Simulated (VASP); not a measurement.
# AlNi: surface energy

AlNi, slab, 24 atoms in the cell. PBE; PAW potentials Ni, Al (PBE set).

Crystal: AlNi, Pm-3m; Vacuum (Å): 7; k-point spacing in the plane (1/Å): 0.15; Face: (2 1 1); Atomic planes: 12; Starting cell: bulk cell relaxed first with the same functional.

## Input

INCAR.step1:
```
SYSTEM = AlNi
PREC     = Normal         ! precision mode
ENCUT    = 270            ! plane-wave cutoff, eV
EDIFF    = 0.001          ! SCF threshold, eV
ISMEAR   = 1              ! smearing method
SIGMA    = 0.4            ! smearing width, eV
LREAL    = .FALSE.        ! projectors in reciprocal space
LASPH    = .TRUE.         ! aspherical terms in the spheres
ALGO     = Normal         ! electronic algorithm
NELM     = 120            ! most SCF steps
LWAVE    = .FALSE.        ! write WAVECAR
LCHARG   = .FALSE.        ! write CHGCAR
GGA      = PE             ! functional
KPAR     = 8            
ISPIN    = 2              ! spin polarisation
MAGMOM   = 1 0            ! initial moments
LMAXMIX  = 4              ! l up to which the mixer works
LORBIT   = 11             ! projections on sites
```

INCAR.step2, as INCAR.step1 but for:
```
- MAGMOM = 1 0
+ MAGMOM = 1 1 1 1 1 1 1 1 1 1 1 1 0 0 0 0 0 0 0 0 0 0 0 0
+ LVHAR = .TRUE.
+ LVACPOTAV = .TRUE.
+ LDIPOL = .TRUE.
+ IDIPOL = 3
+ DIPOL = 0.5 0.5 0.5
```

KPOINTS.step1:
```
Automatic mesh
0
Gamma
  9 11 45
  0 0 0
```

KPOINTS.step2:
```
Automatic mesh
0
Gamma
  9 11 1
  0 0 0
```

POSCAR.step1:
```
AlNi
1.0
    5.0077418080      0.0000000000      0.0000000000
    0.0000000000      4.0888040644      0.0000000000
   -1.6692472693      2.0444020322      1.1803360636
Ni Al
1 1
Direct
    0.5000000000      0.0000000000      0.0000000000
    0.0000000000      0.0000000000      0.0000000000
```

POSCAR.step2:
```
AlNi
1.0
    5.0077418080      0.0000000000      0.0000000000
    0.0000000000      4.0888040644      0.0000000000
    0.0000000000      0.0000000000     19.9836966997
Ni Al
12 12
Direct
    0.3333333333      0.2500000000      0.1751427703
    0.0000000000      0.7500000000      0.2342077211
    0.6666666667      0.2500000000      0.2932726720
    0.3333333334      0.7500000000      0.3523376228
    0.0000000000      0.2500000000      0.4114025737
    0.6666666667      0.7500000000      0.4704675246
    0.3333333334      0.2500000000      0.5295324754
    0.0000000001      0.7500000000      0.5885974263
    0.6666666667      0.2500000000      0.6476623772
    0.3333333334      0.7500000000      0.7067273280
    0.0000000001      0.2500000000      0.7657922789
    0.6666666667      0.7500000000      0.8248572297
    0.8333333333      0.2500000000      0.1751427703
    0.5000000000      0.7500000000      0.2342077211
    0.1666666667      0.2500000000      0.2932726720
    0.8333333334      0.7500000000      0.3523376228
    0.5000000000      0.2500000000      0.4114025737
    0.1666666667      0.7500000000      0.4704675246
    0.8333333334      0.2500000000      0.5295324754
    0.5000000001      0.7500000000      0.5885974263
    0.1666666667      0.2500000000      0.6476623772
    0.8333333334      0.7500000000      0.7067273280
    0.5000000001      0.2500000000      0.7657922789
    0.1666666667      0.7500000000      0.8248572297
```

Commands (each step's output is kept before the next begins):
```
cat potpaw_PBE.64/Ni/POTCAR potpaw_PBE.64/Al/POTCAR > POTCAR
cp INCAR.step1 INCAR
cp KPOINTS.step1 KPOINTS
cp POSCAR.step1 POSCAR
mpirun -np 8 vasp_std > vasp.out
rm WAVECAR CHG
cp INCAR.step2 INCAR
cp KPOINTS.step2 KPOINTS
cp POSCAR.step2 POSCAR
mpirun -np 8 vasp_std > vasp.out
```

## Result

- Surface energy, atoms not relaxed (J/m²): 2.04
- Work function, upper and lower face (eV): 4.44, 4.44

Work function: 4.44 eV on both faces.

The planar potential still slopes by 0.14, -0.14 eV/Å in the vacuum, so the vacuum levels hang on where they are read.

Limits: The program found no field-free region and charge left in the vacuum, so the vacuum level is rough; the atoms keep their starting positions, so the number serves for convergence, not as the relaxed result.

VASP 6.6.1 took 114 s on 8 cores (Intel Xeon 6975P-C (Granite Rapids)), a shared host.
